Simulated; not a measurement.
Density of states of a BeZn$_{11}$O$_{12}$ cell (elements on a wurtzite lattice, relaxed), per eV and atom, broadened by Gaussian smearing of width 0.1 eV and averaged over bins of 0.3 eV, from 8 eV under the Fermi level at most up to where the solved bands end.

Level of theory: DFT PBE, scalar-relativistic, plane waves, PAW.

Plane waves to 420 eV, a k mesh through Γ of 5×3×3 on the computed 24-atom cell and Gaussian smearing (0.02 eV); no spin polarisation.

```
Be O Zn
1.0
     4.83217    2.78981   -0.00158
    -0.00782    5.59020    5.22470
     4.83745   -2.80190    5.22473
Be O Zn
1 12 11
Direct
  0.66843 0.66804 0.33624
  0.98003 0.35260 0.02081
  0.98052 0.68755 0.69369
  0.98052 0.02549 0.35575
  0.47308 0.52107 0.86069
  0.50424 0.83007 0.49827
  0.47308 0.19249 0.18927
  0.86828 0.47192 0.42850
  0.86828 0.76031 0.14011
  0.89098 0.10231 0.77050
  0.43245 0.61410 0.28230
  0.39249 0.93102 0.93668
  0.39249 0.26848 0.59922
  0.16614 0.16465 0.83286
  0.17046 0.50503 0.49420
  0.17047 0.82599 0.17324
  0.66414 0.33739 0.66086
  0.66414 0.99267 0.00559
  0.07253 0.26098 0.25507
  0.07251 0.58689 0.92918
  0.09798 0.91091 0.57911
  0.58289 0.42209 0.09027
  0.58762 0.74485 0.74013
  0.58764 0.07195 0.41303
```

```tsv
E − E_F (eV)	total	Zn 3d	O 2p	Zn 4s	O 2s
-6.50	0.525	0.268	0.204	0.046	0.002
-6.20	2.057	1.124	0.761	0.148	0.006
-5.90	2.668	1.837	0.758	0.058	0.002
-5.60	2.649	1.910	0.681	0.042	0.003
-5.30	1.650	1.278	0.332	0.029	0.004
-5.00	2.485	2.357	0.102	0.014	0.006
-4.70	3.095	2.978	0.075	0.018	0.017
-4.40	0.785	0.541	0.181	0.046	0.010
-4.10	0.901	0.492	0.308	0.078	0.012
-3.80	0.731	0.360	0.288	0.050	0.018
-3.50	0.536	0.228	0.246	0.033	0.015
-3.20	0.564	0.205	0.299	0.028	0.014
-2.90	0.617	0.189	0.376	0.021	0.010
-2.60	0.810	0.222	0.525	0.022	0.012
-2.30	0.763	0.188	0.527	0.014	0.008
-2.00	0.885	0.208	0.630	0.012	0.007
-1.70	1.172	0.259	0.868	0.009	0.005
-1.40	1.133	0.247	0.850	0.007	0.004
-1.10	0.753	0.165	0.570	0.003	0.002
-0.80	0.404	0.089	0.309	0.000	0.000
-0.50	0.096	0.021	0.074	0.000	0.000
-0.20	0.000	0.000	0.000	0.000	0.000
0.10	0.000	0.000	0.000	0.000	0.000
0.40	0.005	0.000	0.000	0.003	0.001
0.70	0.001	0.000	0.000	0.001	0.000
1.00	0.000	0.000	0.000	0.000	0.000
1.30	0.015	0.000	0.004	0.008	0.003
1.60	0.046	0.001	0.011	0.024	0.009
1.90	0.019	0.000	0.005	0.010	0.003
2.20	0.039	0.000	0.010	0.021	0.006
2.50	0.070	0.000	0.018	0.038	0.011
2.80	0.039	0.000	0.010	0.021	0.005
3.10	0.094	0.000	0.024	0.052	0.012
3.40	0.123	0.000	0.030	0.070	0.014
3.70	0.120	0.000	0.027	0.068	0.013
4.00	0.119	0.000	0.025	0.069	0.011
4.30	0.125	0.000	0.024	0.068	0.010
4.60	0.226	0.001	0.043	0.127	0.016
4.90	0.317	0.001	0.054	0.172	0.018
5.20	0.251	0.001	0.035	0.120	0.011
5.50	0.236	0.001	0.033	0.111	0.009
5.80	0.252	0.001	0.032	0.103	0.007
```

The columns after the total are the largest Löwdin projections on the valence shells of the potentials, so they needn't add up, and the weight of a shell that a potential lacks goes to other orbitals. The cell has a gap on the mesh of 1.00 eV.

The gap is read on a mesh, which can miss the band edges, so it can be too wide.

Cost: 2 runs of about 5.8 core-minutes in all (earlier runs that led there not counted), on Arm Neoverse V2 (shared hosts).